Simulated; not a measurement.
# Bands of LuAs

```
Lu As
1.0
     0.00000    2.84865    2.84865
     2.84865    0.00000    2.84865
     2.84865    2.84865    0.00000
Lu As
1 1
Direct
  0.00000 0.00000 0.00000
  0.50000 0.50000 0.50000
```

Atoms are numbered in the order listed.

The cell was built from the rocksalt type and relaxed in the same program, and has space group Fm-3m; it needn't be a known or the stable phase.

Spin–orbit coupling is left out, though it moves levels of the heavy atoms by tenths of an eV or more.

The calculation used DFT, PBE, all-electron LAPW, scalar-relativistic.

Sampling and basis: a Γ-centred 10×10×10 k mesh, Fermi–Dirac smearing of 0.05 eV, basis error target 0.5 meV/atom, no spin polarisation.

Points in fractions of the reciprocal vectors of this cell: Γ (0, 0, 0), X (0.5, 0, 0.5), U (0.625, 0.25, 0.625), K (0.375, 0.375, 0.75), L (0.5, 0.5, 0.5), W (0.5, 0.25, 0.75). The path joins them by straight lines in the order Γ–X–U–K–Γ–L–W–X; legs that retrace an earlier one aren't tabulated. Energies are in eV from the Fermi level.

Question: Metal or insulator at this level of theory?

Answer: No gap opens: metallic or semimetallic.

Question: Tabulate bands 29 to 35, counted from the lowest band of the run, along the path.

Answer: 
```json
{"k (1/Å)": "0.00", "point": "Γ", "band 29": "-4.89", "band 30": "0.56", "band 31": "0.56", "band 32": "0.56", "band 33": "1.49", "band 34": "1.49", "band 35": "1.49"}
{"k (1/Å)": "0.28", "point": "", "band 29": "-4.90", "band 30": "-1.42", "band 31": "-0.15", "band 32": "-0.15", "band 33": "1.07", "band 34": "2.51", "band 35": "2.64"}
{"k (1/Å)": "0.55", "point": "", "band 29": "-4.90", "band 30": "-3.11", "band 31": "-0.71", "band 32": "-0.71", "band 33": "0.29", "band 34": "2.89", "band 35": "3.58"}
{"k (1/Å)": "0.83", "point": "", "band 29": "-4.91", "band 30": "-3.54", "band 31": "-0.91", "band 32": "-0.91", "band 33": "-0.31", "band 34": "3.32", "band 35": "3.57"}
{"k (1/Å)": "1.10", "point": "X", "band 29": "-4.90", "band 30": "-3.33", "band 31": "-0.93", "band 32": "-0.93", "band 33": "-0.52", "band 34": "2.77", "band 35": "3.52"}
{"k (1/Å)": "1.20", "point": "", "band 29": "-4.90", "band 30": "-3.31", "band 31": "-1.36", "band 32": "-0.99", "band 33": "-0.17", "band 34": "2.95", "band 35": "3.65"}
{"k (1/Å)": "1.30", "point": "", "band 29": "-4.90", "band 30": "-3.27", "band 31": "-2.00", "band 32": "-1.15", "band 33": "0.27", "band 34": "3.38", "band 35": "4.00"}
{"k (1/Å)": "1.40", "point": "", "band 29": "-4.90", "band 30": "-3.20", "band 31": "-2.64", "band 32": "-1.37", "band 33": "0.72", "band 34": "3.87", "band 35": "4.54"}
{"k (1/Å)": "1.49", "point": "U", "band 29": "-4.90", "band 30": "-3.22", "band 31": "-3.10", "band 32": "-1.59", "band 33": "1.24", "band 34": "4.20", "band 35": "4.39"}
{"k (1/Å)": "1.66", "point": "", "band 29": "-4.89", "band 30": "-3.49", "band 31": "-2.91", "band 32": "-1.90", "band 33": "1.85", "band 34": "3.78", "band 35": "4.16"}
{"k (1/Å)": "1.83", "point": "", "band 29": "-4.89", "band 30": "-3.59", "band 31": "-2.73", "band 32": "-2.18", "band 33": "2.65", "band 34": "3.00", "band 35": "4.08"}
{"k (1/Å)": "2.00", "point": "", "band 29": "-4.89", "band 30": "-3.49", "band 31": "-2.91", "band 32": "-1.90", "band 33": "1.85", "band 34": "3.78", "band 35": "4.16"}
{"k (1/Å)": "2.17", "point": "K", "band 29": "-4.90", "band 30": "-3.22", "band 31": "-3.10", "band 32": "-1.59", "band 33": "1.24", "band 34": "4.20", "band 35": "4.39"}
{"k (1/Å)": "2.46", "point": "", "band 29": "-4.90", "band 30": "-4.10", "band 31": "-2.56", "band 32": "-1.97", "band 33": "3.22", "band 34": "3.40", "band 35": "4.04"}
{"k (1/Å)": "2.75", "point": "", "band 29": "-4.90", "band 30": "-3.32", "band 31": "-1.66", "band 32": "-1.65", "band 33": "2.41", "band 34": "3.24", "band 35": "3.26"}
{"k (1/Å)": "3.05", "point": "", "band 29": "-4.89", "band 30": "-1.39", "band 31": "-0.60", "band 32": "-0.43", "band 33": "1.73", "band 34": "2.23", "band 35": "2.26"}
{"k (1/Å)": "3.34", "point": "Γ", "band 29": "-4.89", "band 30": "0.56", "band 31": "0.56", "band 32": "0.56", "band 33": "1.49", "band 34": "1.49", "band 35": "1.49"}
{"k (1/Å)": "3.58", "point": "", "band 29": "-4.89", "band 30": "-0.96", "band 31": "-0.28", "band 32": "-0.28", "band 33": "1.82", "band 34": "1.82", "band 35": "1.84"}
{"k (1/Å)": "3.82", "point": "", "band 29": "-4.89", "band 30": "-2.87", "band 31": "-1.26", "band 32": "-1.26", "band 33": "2.10", "band 34": "2.52", "band 35": "2.52"}
{"k (1/Å)": "4.05", "point": "", "band 29": "-4.89", "band 30": "-4.35", "band 31": "-1.91", "band 32": "-1.91", "band 33": "2.73", "band 34": "3.49", "band 35": "3.49"}
{"k (1/Å)": "4.29", "point": "L", "band 29": "-4.89", "band 30": "-4.88", "band 31": "-2.13", "band 32": "-2.13", "band 33": "3.67", "band 34": "4.11", "band 35": "4.11"}
{"k (1/Å)": "4.49", "point": "", "band 29": "-4.88", "band 30": "-4.84", "band 31": "-2.25", "band 32": "-2.08", "band 33": "3.35", "band 34": "3.71", "band 35": "4.20"}
{"k (1/Å)": "4.68", "point": "", "band 29": "-4.89", "band 30": "-4.34", "band 31": "-2.51", "band 32": "-2.01", "band 33": "2.97", "band 34": "3.10", "band 35": "4.37"}
{"k (1/Å)": "4.88", "point": "", "band 29": "-4.89", "band 30": "-3.59", "band 31": "-2.73", "band 32": "-2.18", "band 33": "2.65", "band 34": "3.00", "band 35": "4.08"}
{"k (1/Å)": "5.07", "point": "W", "band 29": "-4.89", "band 30": "-2.81", "band 31": "-2.81", "band 32": "-2.74", "band 33": "2.98", "band 34": "2.98", "band 35": "3.26"}
{"k (1/Å)": "5.21", "point": "", "band 29": "-4.89", "band 30": "-3.05", "band 31": "-2.54", "band 32": "-2.46", "band 33": "1.99", "band 34": "3.24", "band 35": "3.87"}
{"k (1/Å)": "5.35", "point": "", "band 29": "-4.90", "band 30": "-3.21", "band 31": "-2.01", "band 32": "-1.99", "band 33": "1.01", "band 34": "3.17", "band 35": "4.53"}
{"k (1/Å)": "5.49", "point": "", "band 29": "-4.90", "band 30": "-3.30", "band 31": "-1.45", "band 32": "-1.30", "band 33": "0.11", "band 34": "3.00", "band 35": "3.84"}
{"k (1/Å)": "5.62", "point": "X", "band 29": "-4.90", "band 30": "-3.33", "band 31": "-0.93", "band 32": "-0.93", "band 33": "-0.52", "band 34": "2.77", "band 35": "3.52"}
```

Run time: the run behind this (2 atoms in its input) took 35 s of wall time on one thread (processor not recorded). The program was a development build.
